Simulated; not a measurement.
# LaGa: reading a single point

```
Ga La
1.0
     0.00000    4.43558    0.00000
     4.43558    0.00000    0.00000
     2.21779    2.21779  -11.79760
Ga La
4 4
Cartesian
  2.2178 2.2178 -3.8932
  4.4356 2.2178 -9.7920
  4.4356 2.2178 -2.0056
  4.4356 4.4356 -7.9044
  2.2178 2.2178 -7.1022
  2.2178 4.4356 -1.2034
  2.2178 4.4356 -10.5942
  4.4356 4.4356 -4.6954
```

The numbers come from plane-wave PAW DFT: PBE, no spin polarisation, 420 eV, 8×8×8 Γ-centred k points, fermi-dirac occupations (width 0.1145 eV). Nothing was relaxed.

Question: Is it stable against the elements?

Answer: -0.54 eV an atom against the elements' usual phases (free molecules for gases, crystals otherwise, with no correction for O₂ or N₂), so it is bound against them; other compounds may still compete. Relaxing would lower it.

Question: Metal or insulator?

Answer: It is a metal, with about 10 states/eV a cell as the mean within 0.25 eV of the Fermi level, mostly La d (57 %) and Ga p (32 %).

Question: How is the charge shared?

Answer: Bader charges in e: La +1.11, Ga -1.11. In the mean La gives up most and Ga takes most.

Question: Which atom feels the largest force, and which way?

Answer: The largest is on Ga1 (and as large on other atoms): 0.69 eV/Å, components (0.00, 0.00, 0.69). It makes 50° with the line to a nearest neighbour, Ga3 at 2.91 Å.

Question: Describe some of the short contacts.

Answer: Ga–Ga at 2.91 Å: least valence density 0.21 e/Å³ and ELF 0.51 there. Ga–La at 3.21 Å: least valence density 0.17 e/Å³ and ELF 0.23 there. These are pseudo-fields; inside the PAW spheres they differ from the all-electron ones.

Question: What does the stress say?

Answer: The pressure is -1.5 GPa (compression positive), so with the atoms held at these fractions the cell would first shrink. The principal stresses -2.5, -1.0, -1.0 GPa differ, so its shape would change too.

Origin: a known structure type with other elements, at an estimated volume, so it need not be a known compound. Caveats: many states at the Fermi level without spin polarisation, so a magnetic state may lie lower; f levels without a U or exact exchange are poorly placed.

Time and hardware: the run behind this (8 atoms in its input) took 1.8 min (wall time) on one thread (processor not recorded). The program was a development build.
